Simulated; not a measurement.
Theory: DFT PBE, scalar-relativistic, plane waves, PAW. All cells share a 420 eV cutoff and Γ-centred k meshes spaced about 0.3 Å⁻¹ or finer (0.25 for metals, 2π included). No spin polarisation.

All energies are static (0 K, no zero-point motion).

Two forms of LaSi3S3 were relaxed alike.

A.

```yaml
crystal:
  lattice:
    - [-2.49809, 2.49809, 5.81072]
    - [2.49809, -2.49809, 5.81072]
    - [2.49809, 2.49809, -5.81072]
  atoms:
    - { symbol: La, position: [0.45143, 0.45143, 0.00000] }
    - { symbol: Si, position: [0.13140, 0.63140, 0.50000] }
    - { symbol: Si, position: [0.63140, 0.13140, 0.50000] }
    - { symbol: Si, position: [0.70924, 0.70924, 0.00000] }
    - { symbol: S, position: [0.09684, 0.09684, 0.00000] }
    - { symbol: S, position: [0.82165, 0.32165, 0.50000] }
    - { symbol: S, position: [0.32165, 0.82165, 0.50000] }
```

B.

```yaml
crystal:
  lattice:
    - [2.63541, 1.52156, 5.75783]
    - [-2.63541, 1.52156, 5.75783]
    - [0.00000, -3.04311, 5.75783]
  atoms:
    - { symbol: La, position: [0.50000, 0.50000, 0.50000] }
    - { symbol: Si, position: [0.50000, 0.50000, 0.00000] }
    - { symbol: Si, position: [0.00000, 0.50000, 0.50000] }
    - { symbol: Si, position: [0.50000, 0.00000, 0.50000] }
    - { symbol: S, position: [0.78472, 0.78472, 0.78472] }
    - { symbol: S, position: [0.21528, 0.21528, 0.21528] }
    - { symbol: S, position: [0.00000, 0.00000, 0.00000] }
```

Question: Which would you expect to be lower, and how large is the difference?

Answer: A is lower, by 103 meV/atom. A has space group I4mm (No. 107), 20.7 Å³/atom and no gap on its mesh; B has space group R-3m (No. 166), 19.8 Å³/atom and no gap. The shortest distance is 2.21 Å (Si–S) in A and 2.54 Å (Si–S) in B. The lower one is the more open, so pressure narrows the difference. In A, around La lie 4 S at 2.92 Å, 1 Si at 3.00 Å and 4 Si at 3.26 Å; Si on a site of symmetry 2mm is surrounded by 1 S at 2.21 Å, 2 S at 2.53 Å, 2 Si at 2.66 Å and 2 La at 3.26 Å; S on a site of symmetry 4mm is surrounded by 4 Si at 2.53 Å; 2 more sites not described. In B, La has 6 S at 3.16 Å and 6 Si at 3.26 Å; around Si lie 4 S at 2.54–2.64 Å, 4 Si at 2.64 Å and 2 La at 3.26 Å; around S on a site of symmetry 3m lie 3 Si at 2.54 Å and 3 La at 3.16 Å; 1 more site not described. Both come from trial cells of a structure search, whose lowest cell (P1, 21.4 Å³/atom) lies 140 meV/atom below the lower of the two.

In I4mm, R-3m an odd number of electrons in the primitive cell allows no gap without spin; a larger cell or a magnetic state could open one. Cells relaxed within their symmetry can be saddle points. Some types were kept out of the candidates beforehand, so the set may lack a known form.

Time and hardware: 3 of the runs behind this (PBE cell relaxation; inputs of 7 atoms) took 20 s to 3.7 min of wall time each, on 1 to 4 threads of Arm Neoverse V2. Launch command of the longest: `dft run input.yaml --threads 1 --pin off --max-ram 2560MiB --backend cpu --events-out ev --progress --plain --runs-dir out`. The hosts were shared, so the times are rough. The program was a development build.
